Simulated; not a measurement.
## Sc started on a Si site in rutile SiO2, 72 atoms, charge −1

Level of theory: DFT, PBEsol, PAW, plane waves.

Command:

```sh
dft run in.yaml --threads 8 --pin off --max-ram 118750MiB --runs-dir r --events-out ev --progress --plain --backend cuda --devices 0, --max-vram 170GiB
```

The input less its lattice and atoms:

```yaml
crystal:
  symmetry: { detect: false }
kpoints:
  mp_grid: { grid: [1, 1, 1], shift: [0.25, 0.25, 0.25] }
hamiltonian:
  xc: pbesol
total_charge: -1
scf:
  occupations: { method: fermi_dirac, width: 0.01 }
relax:
  f_tol: 0.03
  max_steps: 80
  escape_saddle: false
  adjacent_minimum: "off"
output:
  forces: true
  eigenvalues: true
  populations: true
  charged_corrections: { epsilon: 11 }
```

Start:

```xyz
72
Lattice="8.3887 0.0000 0.0000 0.0000 8.3887 0.0000 0.0000 0.0000 8.0356" Properties=species:S:1:pos:R:3 pbc="T T T"
Si    8.3546    0.0095    0.0177
Si    8.3832    0.0161    2.6553
Si    0.0316    0.0171    5.3545
Si    0.0203    4.2033    8.0011
Si    0.0104    4.1535    2.6708
Si    8.3724    4.1938    5.3555
Si    4.1543    0.0008    0.0106
Si    4.2124    0.0065    2.6362
Si    4.1738    8.3843    5.3780
Si    4.1697    4.2274    8.0020
Si    4.1587    4.1954    5.3054
Si    2.0948    2.0992    1.3539
Si    2.1104    2.1438    4.0140
Si    2.1183    2.0582    6.7113
Si    2.0985    6.2913    1.3522
Si    2.0981    6.2787    4.0109
Si    2.1078    6.3027    6.6816
Si    6.2735    2.0925    1.3453
Si    6.2829    2.0914    3.9956
Si    6.2809    2.0855    6.6695
Si    6.2830    6.3119    1.3311
Si    6.2690    6.2833    4.0332
Si    6.2795    6.2923    6.7148
Sc    4.2075    4.1609    2.6760
O     1.2690    1.2723    8.0214
O     1.3039    1.3167    2.6841
O     1.2942    1.2714    5.3524
O     1.3280    5.4448    0.0301
O     1.2926    5.5003    2.6790
O     1.2815    5.4760    5.3610
O     5.4644    1.3060    0.0063
O     5.4777    1.3020    2.6829
O     5.5107    1.2776    5.3305
O     5.4721    5.4522    8.0111
O     5.4976    5.4919    2.7186
O     5.4604    5.4449    5.3617
O     2.9306    2.9369    8.0188
O     2.9053    2.9461    2.6714
O     2.9337    2.9228    5.3657
O     2.9248    7.1130    8.0237
O     2.8749    7.0967    2.6793
O     2.9113    7.1054    5.3683
O     7.1247    2.9234    8.0061
O     7.1047    2.9457    2.6670
O     7.0963    2.9051    5.3445
O     7.1296    7.1105    0.0078
O     7.1066    7.0783    2.6915
O     7.1196    7.0945    5.3283
O     0.8128    3.3528    1.3598
O     0.8430    3.3709    4.0221
O     0.8265    3.3869    6.7292
O     0.7839    7.5411    1.3327
O     0.7813    7.5672    4.0302
O     0.8177    7.5939    6.6794
O     5.0448    3.3963    1.3364
O     5.0265    3.4411    3.9788
O     5.0089    3.3930    6.6980
O     5.0182    7.5480    1.3519
O     5.0050    7.5481    4.0271
O     4.9641    7.5538    6.6899
O     3.4103    0.7727    1.3434
O     3.3981    0.8229    4.0569
O     3.3723    0.8113    6.6865
O     3.3458    5.0211    1.3198
O     3.3852    5.0082    4.0534
O     3.3881    5.0036    6.7086
O     7.5203    0.8173    1.3401
O     7.5399    0.8362    4.0375
O     7.5661    0.8287    6.6963
O     7.5599    5.0064    1.3560
O     7.5550    4.9897    4.0330
O     7.5942    4.9811    6.7249
```

Steps:

| step | energy less the first (eV) | largest force component (eV/Å) |
| --- | --- | --- |
| start | 0.000 | 8.832 |
| 1 | -4.331 | 3.410 |
| 2 | -5.660 | 0.276 |
| 3 | -5.675 | 0.020 |
| 4 | -5.675 | 0.019 |

End:

```xyz
72
Lattice="8.3887 0.0000 0.0000 0.0000 8.3887 0.0000 0.0000 0.0000 8.0356" Properties=species:S:1:pos:R:3 pbc="T T T"
Si    8.3878    0.0002    8.0318
Si    8.3879    0.0001    2.6780
Si    8.3877    0.0001    5.3599
Si    8.3878    4.1946    8.0292
Si    8.3882    4.1943    2.6780
Si    8.3878    4.1946    5.3624
Si    4.1935    0.0002    8.0292
Si    4.1933    0.0003    2.6780
Si    4.1934    0.0002    5.3624
Si    4.1934    4.1946    8.0099
Si    4.1931    4.1944    5.3815
Si    2.0631    2.0641    1.3368
Si    2.0630    2.0641    4.0194
Si    2.1012    2.1022    6.6959
Si    2.0978    6.2904    1.3134
Si    2.0976    6.2902    4.0425
Si    2.0889    6.2991    6.6958
Si    6.2895    2.0988    1.3134
Si    6.2894    2.0986    4.0427
Si    6.2981    2.0900    6.6959
Si    6.3240    6.3251    1.3368
Si    6.3240    6.3250    4.0192
Si    6.2854    6.2866    6.6958
Sc    4.1943    4.1941    2.6778
O     1.2723    1.2734    8.0269
O     1.2297    1.2308    2.6779
O     1.2724    1.2734    5.3647
O     1.2393    5.5038    8.0129
O     1.3011    5.4659    2.6779
O     1.2393    5.5038    5.3787
O     5.5027    1.2404    8.0128
O     5.4646    1.3025    2.6779
O     5.5028    1.2404    5.3788
O     5.4957    5.4968    8.0350
O     5.5892    5.5904    2.6779
O     5.4955    5.4969    5.3564
O     2.8910    2.8922    8.0352
O     2.7978    2.7989    2.6781
O     2.8910    2.8922    5.3568
O     2.8841    7.1488    8.0129
O     2.9221    7.0866    2.6781
O     2.8842    7.1487    5.3788
O     7.1478    2.8851    8.0128
O     7.0854    2.9234    2.6781
O     7.1479    2.8851    5.3790
O     7.1145    7.1154    8.0271
O     7.1573    7.1584    2.6781
O     7.1145    7.1154    5.3647
O     0.7989    3.3730    1.3344
O     0.7989    3.3730    4.0217
O     0.8268    3.3910    6.6959
O     0.8163    7.5717    1.3298
O     0.8163    7.5716    4.0262
O     0.8058    7.5818    6.6959
O     5.0694    3.3191    1.1537
O     5.0689    3.3184    4.2023
O     5.0082    3.3798    6.6958
O     5.0148    7.5891    1.3345
O     5.0148    7.5891    4.0216
O     4.9969    7.5612    6.6958
O     3.3720    0.8000    1.3344
O     3.3719    0.8000    4.0217
O     3.3898    0.8278    6.6958
O     3.3181    5.0702    1.1542
O     3.3173    5.0695    4.2016
O     3.3786    5.0095    6.6958
O     7.5706    0.8174    1.3299
O     7.5706    0.8174    4.0262
O     7.5808    0.8067    6.6959
O     7.5880    5.0158    1.3345
O     7.5879    5.0157    4.0216
O     7.5601    4.9981    6.6958
```

The calculation finished and met its thresholds.

Time: 3.4 s of wall time on one NVIDIA GB200 with 8 processor threads, on a host shared with other runs; peak host memory 1.8 GiB.

(1) How much energy did the relaxation gain, and which atom moved most?

The one k point has no symmetry partners, which can distort the end along one axis.

Answers

(1) 5.67 eV in 4 steps, from a start with small random displacements; atom 56 (O) moved 0.26 Å, the median atom 0.04 Å (drift of the whole cell removed).
